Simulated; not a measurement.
A relaxed cell of ErAlS2 is given with its symmetry left out. The cell was found from a structure generator's guess, not taken from experiment.

Computed with an electronic-structure code, DFT PBE, scalar-relativistic, plane waves, PAW, and for the lanthanide a 4f-in-core norm-conserving potential. Cutoff 770 eV, Γ-centred mesh, Gaussian smearing, no spin polarisation.

```cif
data_structure
_symmetry_space_group_name_H-M 'P 1'
_symmetry_Int_Tables_number 1
_cell_length_a 3.9290
_cell_length_b 3.9290
_cell_length_c 9.2513
_cell_angle_alpha 90.000
_cell_angle_beta 90.000
_cell_angle_gamma 120.000
_cell_volume 123.68
loop_
_atom_site_label
_atom_site_type_symbol
_atom_site_fract_x
_atom_site_fract_y
_atom_site_fract_z
_atom_site_occupancy
Er1 Er 0.00000 0.00000 0.50000 1
Al1 Al 0.00000 0.00000 0.00000 1
S1 S 0.00000 0.00000 0.22547 1
S2 S 0.00000 0.00000 0.77453 1
```

Energies over the elements count from the elements' standard structures at the same level, with no fitted energy shifts.

**Question.** Find its symmetry and describe it.

**Answer.** P6/mmm (No. 191). Conventional cell: a = 3.929 Å, c = 9.251 Å. Er is surrounded by 2 S at 2.54 Å; Al is surrounded by 2 S at 2.09 Å; around S lie 1 Al at 2.09 Å and 1 Er at 2.54 Å.

**Question.** What is its formation energy per atom?

**Answer.** −0.17 eV/atom.

**Question.** Is it a metal?

**Answer.** Yes, bands cross the Fermi level on the 12×12×6 mesh.

The last run used a 12×12×6 mesh (in the run's order of axes) for its 4-atom cell and Gaussian smearing of 0.10 eV. The reference form of S is held partly by dispersion forces, which this level lacks. A structure relaxed within its symmetry needn't be a true minimum. Another cell of ErAlS2 relaxed alike, in Amm2, lies 0.93 eV/atom lower, so this cell isn't the stable form at this level.

The lanthanide is trivalent by construction, without f bands, f moments or other valences. The reference runs of the other elements, and any phases without the lanthanide, used 420 eV, which shifts energies against them by under 10 meV/atom. The lanthanide's reference is the lowest of its hcp, dhcp and fcc cells.

Wall-clock times with 4 atoms in the input, where recorded: PBE single point, 10 s; PBE cell relaxation (3 runs), 59 s to 11 min each. They ran on one thread of Intel Xeon at 2.5 GHz (Skylake/Cascade Lake). Launch command: `dft run input.yaml --threads 1 --pin off --max-ram 2560MiB --backend cpu --events-out ev --progress --plain --runs-dir out`. Each time covers all that its run computed. The hosts were shared with other jobs. The program was a development build.
